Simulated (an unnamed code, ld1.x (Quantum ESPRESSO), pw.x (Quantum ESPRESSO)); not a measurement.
**pw.x on fcc Rh: one setting changed**

Potential: PAW, ld1.x (Quantum ESPRESSO) 7.5, PBE; core [Ar] 3d10 4s2, reference 4p6 4d8 5s1 5p0; waves: 5s (bound): rcut 3.05, rcutus 3.25 bohr; 5s channel at 0.05 Ry: rcut 3.05, rcutus 3.25 bohr; 4p (bound): rcut 1.45, rcutus 1.65 bohr; 5p (bound, empty): rcut 1.45, rcutus 1.65 bohr; 4d (bound): rcut 1.20, rcutus 1.45 bohr; 4d channel at 0.75 Ry: rcut 1.20, rcutus 1.45 bohr; local part: all-electron potential smoothed inside 2.05 bohr (lloc = -2); core correction: a·sin(br)/r model core inside 0.90 bohr; augmentation: BESSEL, radius 0.85 bohr.

The reference run (k-mesh 15³, cutoffs 110/880 Ry, Fermi–Dirac 0.01 Ry, mixing_beta 0.4, conv_thr 1e-9, no spin) gives 1.01 GPa at 14.122 Å³/atom, where all-electron LAPW gives -0.63 GPa. This run, with its own iteration cap, changes conv_thr to 1.0, a wrong or extreme entry chosen on purpose.

```
&control
  calculation='scf', prefix='x', pseudo_dir='./', outdir='./tmp', tstress=.true., disk_io='none'
/
&system
  ibrav=0, nat=1, ntyp=1, ecutwfc=110, ecutrho=880, nbnd=15,
  occupations='smearing', smearing='fd', degauss=0.01
/
&electrons
  conv_thr=1, mixing_beta=0.4, electron_maxstep=70
/
ATOMIC_SPECIES
Rh 1.0 Rh.UPF
CELL_PARAMETERS angstrom
  0.00000000 1.91847173 1.91847173
  1.91847173 0.00000000 1.91847173
  1.91847173 1.91847173 0.00000000
ATOMIC_POSITIONS crystal
Rh 0.0000 0.0000 0.0000
K_POINTS automatic
15 15 15 0 0 0
```

```bash
pw.x < Rh.scf.in > Rh.scf.out
```

**Question.** How does the run end?

**Answer.** It converges in 1 iterations; the free energy moves by +803.8 meV/atom and the pressure by -127.03 GPa. The result is not a property of the crystal.

```
Message from routine setup:
     using ibrav=0 with symmetry is DISCOURAGED, use correct ibrav instead
     lattice parameter (alat)  =       5.1271  a.u.
     unit-cell volume          =      95.3000 (a.u.)^3
     number of electrons       =        15.00
     number of Kohn-Sham states=           15
     kinetic-energy cutoff     =     110.0000  Ry
     charge density cutoff     =     880.0000  Ry
     scf convergence threshold =      1.0E+00
     Exchange-correlation= SLA  PW   PBX  PBC
     number of k points=   120  Fermi-Dirac smearing, width (Ry)=  0.0100
     iteration #  1     ecut=   110.00 Ry     beta= 0.40
     negative rho (up, down):  1.917E-02 0.000E+00
     the Fermi energy is    21.9908 ev
!    total energy              =    -415.23208529 Ry
     estimated scf accuracy    <       0.18303692 Ry
     smearing contrib. (-TS)   =      -0.00551725 Ry
     The total energy is F=E-TS. E is the sum of the following terms:
     one-electron contribution =     -21.03564437 Ry
     hartree contribution      =      22.21921348 Ry
     xc contribution           =     -25.62217021 Ry
     ewald contribution        =    -142.27366751 Ry
     one-center paw contrib.   =    -248.51429944 Ry
     convergence has been achieved in   1 iterations
     negative rho (up, down):  1.917E-02 0.000E+00
          total   stress  (Ry/bohr**3)                   (kbar)     P=    -1260.16
     Message from routine punch:
     Nothing written, as per user request (disk_io='none')
```

The run took about 13 s on one core of a shared host (Neoverse-V1, 32 threads, 247 GiB, load 15).
